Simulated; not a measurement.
Two free-standing sheets computed with an electronic-structure code: MgI2 (1T monolayer, relaxed with r2SCAN, a = 4.189 Å); SrBr2 (2H monolayer, relaxed with r2SCAN, a = 4.345 Å). Levels count from the vacuum; they are Kohn-Sham or hybrid levels of free sheets, without interface dipoles, strain from stacking or quasiparticle shifts. Computed values alone, no measurements; non-magnetic cells, some hypothetical.

| level | MgI2 valence top (eV) | MgI2 conduction bottom (eV) | SrBr2 valence top (eV) | SrBr2 conduction bottom (eV) |
| --- | --- | --- | --- | --- |
| PBE | -6.45 | -2.78 | -7.59 | -3.15 |
| r2SCAN | -6.79 | -2.49 | -7.97 | -3.12 |
| HSE06 | -7.12 | -2.49 | -8.45 | -2.87 |
| HSE06+SOC | -6.73 | -2.48 | -8.39 | -2.87 |
| PBE0 | -7.48 | -2.14 | -8.84 | -2.55 |

Q: Work out the band offsets of the pair with HSE06+SOC.

A: Valence offset: -6.73 − (-8.39) = 1.66 eV, with MgI2 on top. Conduction offset: |-2.48 − (-2.87)| = 0.39 eV, with SrBr2 lower.

Q: Which type of alignment is that, and where do carriers collect?

A: Type II: holes collect in MgI2 and electrons in SrBr2, across an interlayer gap of -2.87 − (-6.73) = 3.86 eV. All levels in the table give this type.

Q: What is the lattice mismatch?

A: (4.345 − 4.189)/4.189 = +3.7 %, so a stack forms a moiré pattern or strains both layers.

Q: Do the edges of MgI2 straddle the water redox levels at pH 0, −4.44 and −5.67 eV?

A: The conduction bottom, -2.48 eV, lies 1.96 eV above H⁺/H₂, and the valence top, -6.73 eV, 1.06 eV below O₂/H₂O: yes, before overpotentials and solvation.

Only the levels marked +SOC include spin-orbit coupling.

Where an edge lies off the special points, it is a point of the mesh or the k point where a search put PBE's edge or least direct gap, reused for the other functionals, whose own edges may lie a little apart; PBE's own value is read along its path and can be a few hundredths of an eV high.

The meshes of the hybrids are coarse, so their gaps aren't converged to the digits shown.

Run times: 14 timed runs behind this (inputs of 3 atoms) needed 10 s to 1.9 min of wall time each (median 20 s), on 2 threads of AMD EPYC 7R13 (Zen 3), plus one NVIDIA H100 GPU for 10 of the runs. Of these: PBE band structure (2 runs), 10 to 13 s each on 2 threads; r2SCAN relaxation (2 runs), 16 to 18 s each on one NVIDIA H100 GPU, with 2 threads; r2SCAN single point (2 runs), 19 to 21 s each on 2 threads; HSE06 single point (2 runs), 38 to 42 s each on one NVIDIA H100 GPU, with 2 threads. Each time covers all that its run computed. The hosts were shared, so the times are rough. The program was a development build.
